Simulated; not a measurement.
All numbers below come from DFT PBE, scalar-relativistic, plane waves, PAW. All cells share a 420 eV cutoff and Γ-centred k meshes spaced about 0.3 Å⁻¹ or finer (0.25 for metals, 2π included). No spin polarisation.

All energies are static (0 K, no zero-point motion).

Two forms of Zn3S4 were relaxed alike.

A. Space group I-4m2 (No. 119), tetragonal, a = 3.938 Å, c = 19.662 Å. Zn on a site of symmetry 2mm has 4 S at 2.31–2.39 Å; Zn on a site of symmetry -4m2 has 4 S at 2.38 Å; S on its first site is surrounded by 1 S at 2.06 Å and 2 Zn at 2.31 Å; S on its second site has 4 Zn at 2.38–2.39 Å.

B. Space group P-43m (No. 215), cubic, a = 5.310 Å. Around Zn lie 4 S at 2.32 Å; S is surrounded by 3 Zn at 2.32 Å.

Question: Which form is favoured at zero pressure, and by what margin per atom?

Answer: A is lower, by 189 meV/atom. A has space group I-4m2 (No. 119), 21.8 Å³/atom and a gap of 0.68 eV on its mesh; B has space group P-43m (No. 215), 21.4 Å³/atom and no gap. A holds S–S pairs (shortest 2.06 Å); in B the shortest S–S distance is 3.66 Å. Both come from trial cells of a structure search, whose lowest cell (C2, 20.9 Å³/atom) lies 30 meV/atom below the lower of the two.

Kohn–Sham gaps at this level usually fall short of measured ones. With atoms moved at random, A (by 30 meV/atom) fell into a lower structure. B had no clear such test and can be a saddle point. Some candidate types were left out of the draw beforehand, so a known form may be missing.

Run times: 3 of the runs behind this (PBE cell relaxation; inputs of 7 atoms) took 46 s to 4.7 min of wall time each, on one thread of Arm Neoverse V1. Launch command: `dft run input.yaml --threads 1 --pin off --max-ram 2560MiB --backend cpu --events-out ev --progress --plain --runs-dir out`. The hosts were shared, and the program was a development build.
